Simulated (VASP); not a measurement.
# HfS2 in VASP: single point with PBE+D4

Aim: the single point of HfS2 with PBE+D4.

Everything below comes from runs of VASP 6.6.1. Logs are shortened: lines on timing, memory, paths and dates and some standing lists are left out, and cuts for length are marked.

## Step 1: The slab as given

The cell holds a slab with vacuum, 9 atoms: a = 6.257 Å, b = 6.257 Å, c = 21.080 Å, α = 90.00°, β = 90.00°, γ = 120.00°.

The cell was built by a generator and needn't be a form met in nature.

## Step 2: Single point, PBE+D4

Input file INCAR:

```
PREC     = Accurate       # precision mode
ENCUT    = 520            # plane-wave cutoff, eV
EDIFF    = 1E-6           # SCF threshold, eV
ISMEAR   = 0              # smearing method
SIGMA    = 0.04           # smearing width, eV
LREAL    = False          # projectors in reciprocal space
LASPH    = True           # aspherical terms in the spheres
NELM     = 100            # most SCF steps
ALGO     = Fast           # electronic algorithm
ISIF     = 2              # what is computed and relaxed
LWAVE    = False          # write WAVECAR
LCHARG   = True           # write CHGCAR
LDIPOL   = True         
IDIPOL   = 3            
DIPOL    = 0.5 0.5 0.422
GGA      = PE             # functional
IVDW     = 13             # dispersion correction
LELF     = True           # ELF
LVHAR    = True         
LVACPOTAV= True         
NBANDS   = 43             # bands
```

Input file KPOINTS:

```
Automatic mesh
0
Gamma
  6 6 1
```

Input file POSCAR:

```
HfS2
1.0
    0.0000000000      6.2572776122      0.0000000000
   -5.4189613707     -3.1286388061      0.0000000000
    0.0000000000      0.0000000000     21.0800000000
S Hf
6 3
Direct
    0.6666666667      0.6666666667      0.3527400818
    0.3333311579      0.9999959756      0.3528503340
    1.0000004626      0.3333359609      0.3523716457
    0.3327220570      0.3335567635      0.4909010861
    0.9997720473      0.6658306229      0.4909028951
    0.6675047809      1.0006118550      0.4909012337
    0.3327989900      0.6660547306      0.4216517318
   -0.0000744376      0.0005343995      0.4216509827
    0.6672741702      0.3334091275      0.4216513082
```

Potentials or basis: VASP PAW PBE potentials, release 64 (S, Hf_pv).

Launch:

```bash
cat potpaw_PBE.64/S/POTCAR potpaw_PBE.64/Hf_pv/POTCAR > POTCAR
mpirun -np 1 vasp_std > vasp.out
```

OUTCAR:

```text
PREC = Accurate
   ENCUT = 520
   EDIFF = 1E-6
   ISMEAR = 0
   LREAL = False
   LASPH = True
   NELM = 100
   ISIF = 2
   GGA = PE
   IVDW = 13

 ion  position               nearest neighbor table
   1  0.667  0.667  0.353-   9 2.54   8 2.54   7 2.54
   2  0.333  1.000  0.353-   8 2.54   7 2.54   9 2.54
   3  0.000  0.333  0.352-   7 2.54   9 2.54   8 2.54
   4  0.333  0.334  0.491-   7 2.54   8 2.54   9 2.55
   5  1.000  0.666  0.491-   9 2.54   7 2.54   8 2.55
   6  0.668  0.001  0.491-   8 2.54   9 2.54   7 2.55
   7  0.333  0.666  0.422-   4 2.54   2 2.54   1 2.54   3 2.54   5 2.54   6 2.55   8 3.61   9 3.61
                             9 3.62   8 3.62   8 3.62   9 3.62
   8  1.000  0.001  0.422-   6 2.54   2 2.54   1 2.54   3 2.54   4 2.54   5 2.55   7 3.61   9 3.61
                             9 3.62   7 3.62   9 3.62   7 3.62
   9  0.667  0.333  0.422-   5 2.54   2 2.54   1 2.54   3 2.54   6 2.54   4 2.55   7 3.61   8 3.61
                             7 3.62   8 3.62   8 3.62   7 3.62

  LATTYP: Found a hexagonal cell.
 ALAT       =     6.2572776122
 C/A-ratio  =     3.3688772189

  Lattice vectors:

 A1 = (   0.0000000000,   6.2572776122,   0.0000000000)
 A2 = (  -5.4189613707,  -3.1286388061,   0.0000000000)
 A3 = (   0.0000000000,   0.0000000000,  21.0800000000)

Analysis of symmetry for initial positions (statically):
=====================================================================
 Subroutine PRICEL returns:
 Original cell was already a primitive cell.

 Routine SETGRP: Setting up the symmetry group for a
 hexagonal supercell.

 Subroutine GETGRP returns: Found  3 space group operations
 (whereof  1 operations were pure point group operations)
 out of a pool of 24 trial point group operations.

The static configuration has the point symmetry C_1 .
 The point group associated with its full space group is C_3 .

Analysis of symmetry for dynamics (positions and initial velocities):
=====================================================================
 Subroutine PRICEL returns:
 Original cell was already a primitive cell.

 Routine SETGRP: Setting up the symmetry group for a
 hexagonal supercell.

 Subroutine GETGRP returns: Found  3 space group operations
 (whereof  1 operations were pure point group operations)
 out of a pool of 24 trial point group operations.

The dynamic configuration has the point symmetry C_1 .
 The point group associated with its full space group is C_3 .

 Subroutine INISYM returns: Found  3 space group operations
 (whereof  1 operations are pure point group operations),
 and found     1 'primitive' translations

[... 108 lines left out ...]
   IALGO  =     68    algorithm
   IMIX   =      4    mixing-type and parameters
     AMIX     =   0.40;   BMIX     =  1.00
     AMIX_MAG =   1.60;   BMIX_MAG =  1.00
  volume/ion in A,a.u.               =      79.42       535.95
  Fermi-wavevector in a.u.,A,eV,Ry     =   0.739944  1.398291  7.449420  0.547517
  Thomas-Fermi vector in A             =   1.834228
   LORBIT       =      0    0 simple, 1 ext, 2 COOP (PROOUT), +10 PAW based schemes
   GGA     = PE    functional components
   LHFCALC =     F    Hartree Fock is set to
   AEXX    =    0.0000 exact exchange contribution
   IVDW    =    13    specifies the selected vdW correction
   LEPSILON=     F    determine dielectric tensor
   LRPA    =     F    only Hartree local field effects (RPA)
 non-spin polarized calculation
 RMM-DIIS sequential band-by-band and
 Gauss-broadening in eV      SIGMA  =   0.04
  energy-cutoff  :      520.00
  volume of cell :      714.78
 maximum number of plane-waves:     19268
 NGX is ok and might be reduce to    48
   NGX = 23   NGY = 23   NGZ = 79

 number of electron      65.9999994 magnetization

 dipolmoment           0.000000      0.000000      0.003295 electrons x Angstroem

 Free energy of the ion-electron system (eV)
  ---------------------------------------------------
  ext. energy  EPLUGINS =         0.00000000
  ---------------------------------------------------
  free energy    TOTEN  =       -68.75569401 eV

  energy without entropy =      -68.75569401  energy(sigma->0) =      -68.75569401

 E-fermi :  -3.4695     XC(G=0):  -3.1997

 val. band max:       -3.6594877412   @ k =   0.0000   0.0000   0.0000
 cond. band min:      -2.4503860150   @ k =   0.5000  -0.0000   0.0000
 fundamental gap:      1.2091017261
 Fermi energy:        -3.4695415751

 k-point     1 :       0.0000    0.0000    0.0000
  band No.  band energies     occupation
      1     -34.3381      2.00000
      2     -34.3367      2.00000
      3     -34.3366      2.00000
      4     -34.3358      2.00000
      5     -34.3107      2.00000
      6     -34.2662      2.00000
[... 357 lines left out ...]
     42       0.3381      0.00000
     43       2.0914      0.00000

------------------------ aborting loop because EDIFF is reached ----------------------------------------

  DFT-D4 for vdW energy calculation

  Edisp (eV):   -1.77231

  FORCE on cell =-STRESS in cart. coord.  units (eV):
  Direction    XX          YY          ZZ          XY          YZ          ZX
  --------------------------------------------------------------------------------------
  -------------------------------------------------------------------------------------
  Total      -0.12926    -0.12926    -0.69747     0.00000     0.00000     0.00000
  in kB      -0.28974    -0.28974    -1.56337     0.00000     0.00000     0.00000
  external pressure =       -0.71 kB  Pullay stress =        0.00 kB

 VOLUME and BASIS-vectors are now :
 -----------------------------------------------------------------------------
  energy-cutoff  :      520.00
  volume of cell :      714.78
      direct lattice vectors                 reciprocal lattice vectors
     0.000000000  6.257277612  0.000000000    -0.092268604  0.159813910  0.000000000
    -5.418961371 -3.128638806  0.000000000    -0.184537208  0.000000000  0.000000000
     0.000000000  0.000000000 21.080000000     0.000000000  0.000000000  0.047438330

 POSITION                                       TOTAL-FORCE (eV/Angst)
 -----------------------------------------------------------------------------------
     -3.61264      2.08576      7.43576        -0.000000     -0.000000      0.043989
     -5.41894     -1.04288      7.43809        -0.000000     -0.000000      0.030471
     -1.80633     -1.04288      7.42799        -0.000000     -0.000000      0.073396
     -1.80753      1.03836     10.34819         0.009647      0.038778     -0.096487
     -3.60811      4.17271     10.34823        -0.038406     -0.011034     -0.096487
     -0.00332      4.17485     10.34820         0.028759     -0.027744     -0.096487
     -3.60932     -0.00143      8.88842        -0.040381      0.018424      0.047202
     -0.00290      6.25514      8.88840         0.036146      0.025759      0.047202
     -1.80673      3.13220      8.88841         0.004235     -0.044183      0.047202
 -----------------------------------------------------------------------------------
    total drift:                               -0.018637      0.018543      0.000286

  FREE ENERGIE OF THE ION-ELECTRON SYSTEM (eV)
  ---------------------------------------------------
  free  energy   TOTEN  =       -70.5280051672 eV

  energy  without entropy=      -70.5280051672  energy(sigma->0) =      -70.52800517

 vacuum level on the upper side and lower side of the slab         2.684         2.667
```

stdout:

```text
POSCAR found type information on POSCAR S Hf
 POSCAR found :  2 types and       9 ions
 scaLAPACK will be used
 LDA part: xc-table for (Slater+PW92), standard interpolation
 POSCAR, INCAR and KPOINTS ok, starting setup
 FFT: planning ... GRIDC
 FFT: planning ... GRID_SOFT
 FFT: planning ... GRID
 WAVECAR not read
 entering main loop
 -----------------------------------------------------------------------------
|                                                                             |
|           W    W    AA    RRRRR   N    N  II  N    N   GGGG   !!!           |
|           W    W   A  A   R    R  NN   N  II  NN   N  G    G  !!!           |
|           W    W  A    A  R    R  N N  N  II  N N  N  G       !!!           |
|           W WW W  AAAAAA  RRRRR   N  N N  II  N  N N  G  GGG   !            |
|           WW  WW  A    A  R   R   N   NN  II  N   NN  G    G                |
|           W    W  A    A  R    R  N    N  II  N    N   GGGG   !!!           |
|                                                                             |
|     Did not find any points to average over, which means that no vacuum     |
|     field-free region was found. Please increase the size of  your cell     |
|     in the dimension of the dipole correction to obtain accurate            |
|     workfunction values.                                                    |
|                                                                             |
 -----------------------------------------------------------------------------
```

Run time: 6.9 min. Hardware: 1 thread of Intel Xeon Platinum 8488C (Sapphire Rapids), shared host; peak memory 0.82 GiB.

Results:

```yaml
Free_energy: -70.5280 eV
Largest_force: 0.104 eV/Å
Band_gap_on_the_k_mesh: 1.21 eV
Dispersion_energy_per_atom: -0.197 eV
Ionisation_potential_of_the_upper_face: 6.34 eV
```

Forces in eV/Å, atoms in the order of the input:
```
S    0.000  0.000  0.044
S    0.000  0.000  0.030
S    0.000  0.000  0.073
S    0.010  0.039 -0.096
S   -0.038 -0.011 -0.096
S    0.029 -0.028 -0.096
Hf  -0.040  0.018  0.047
Hf   0.036  0.026  0.047
Hf   0.004 -0.044  0.047
```

Caveat: spin-orbit coupling is left out, which moves the levels of the heavy elements.
